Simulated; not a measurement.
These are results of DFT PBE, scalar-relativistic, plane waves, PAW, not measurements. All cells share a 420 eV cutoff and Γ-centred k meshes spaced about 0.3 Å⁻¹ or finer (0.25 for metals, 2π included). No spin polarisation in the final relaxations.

These are static total energies at zero pressure. All come from trial cells, and lower structures may exist.

Question: Order these relaxed structures of Bi₅O₂ by energy, lowest first, with the energy over the lowest of them.
A.

```cif
data_structure
_symmetry_space_group_name_H-M 'I4/mmm'
_symmetry_Int_Tables_number 139
_cell_length_a 3.9665
_cell_length_b 3.9665
_cell_length_c 22.4208
_cell_angle_alpha 90.000
_cell_angle_beta 90.000
_cell_angle_gamma 90.000
_cell_volume 352.76
loop_
_atom_site_label
_atom_site_type_symbol
_atom_site_symmetry_multiplicity
_atom_site_Wyckoff_symbol
_atom_site_fract_x
_atom_site_fract_y
_atom_site_fract_z
_atom_site_occupancy
Bi1 Bi 4 e 0.50000 0.50000 0.19327 1
Bi2 Bi 4 e 0.00000 0.00000 0.08687 1
Bi3 Bi 2 b 0.50000 0.50000 0.00000 1
O1 O 4 d 0.00000 0.50000 0.25000 1
```

B.

```cif
data_structure
_symmetry_space_group_name_H-M 'I4/mmm'
_symmetry_Int_Tables_number 139
_cell_length_a 3.5129
_cell_length_b 3.5129
_cell_length_c 27.2545
_cell_angle_alpha 90.000
_cell_angle_beta 90.000
_cell_angle_gamma 90.000
_cell_volume 336.34
loop_
_atom_site_label
_atom_site_type_symbol
_atom_site_symmetry_multiplicity
_atom_site_Wyckoff_symbol
_atom_site_fract_x
_atom_site_fract_y
_atom_site_fract_z
_atom_site_occupancy
Bi1 Bi 4 e 0.50000 0.50000 0.09427 1
Bi2 Bi 4 e 0.50000 0.50000 0.30413 1
Bi3 Bi 2 a 0.00000 0.00000 0.00000 1
O1 O 4 e 0.50000 0.50000 0.21964 1
```

Answer: A (0 meV/atom), B (63 meV/atom). Forms: A I4/mmm; B I4/mmm. Counting Bi atoms around O (those within 1.25 times the shortest such distance or 1.15 times the sum of covalent radii; a plus sign parts nearer from farther groups): A has O 4; B has O 1+4.

Spin–orbit coupling, which can matter for Bi, is left out. In I4/mmm at 25.2 Å³/atom, I4/mmm at 24.0 Å³/atom an odd number of electrons in the primitive cell allows no gap without spin; a larger cell or a magnetic state could open one. Cells relaxed within their symmetry can be saddle points. Some candidate types were left out of the draw beforehand, so a known form may be missing.

Timing: 4 of the runs behind this (PBE cell relaxation; inputs of 7 atoms) took 46 s to 5.5 min of wall time each, on one thread of Intel Xeon Platinum 8488C (Sapphire Rapids). Launch command: `dft run input.yaml --threads 1 --pin off --max-ram 2560MiB --backend cpu --events-out ev --progress --plain --runs-dir out`. The hosts were shared with other jobs. The program was a development build.
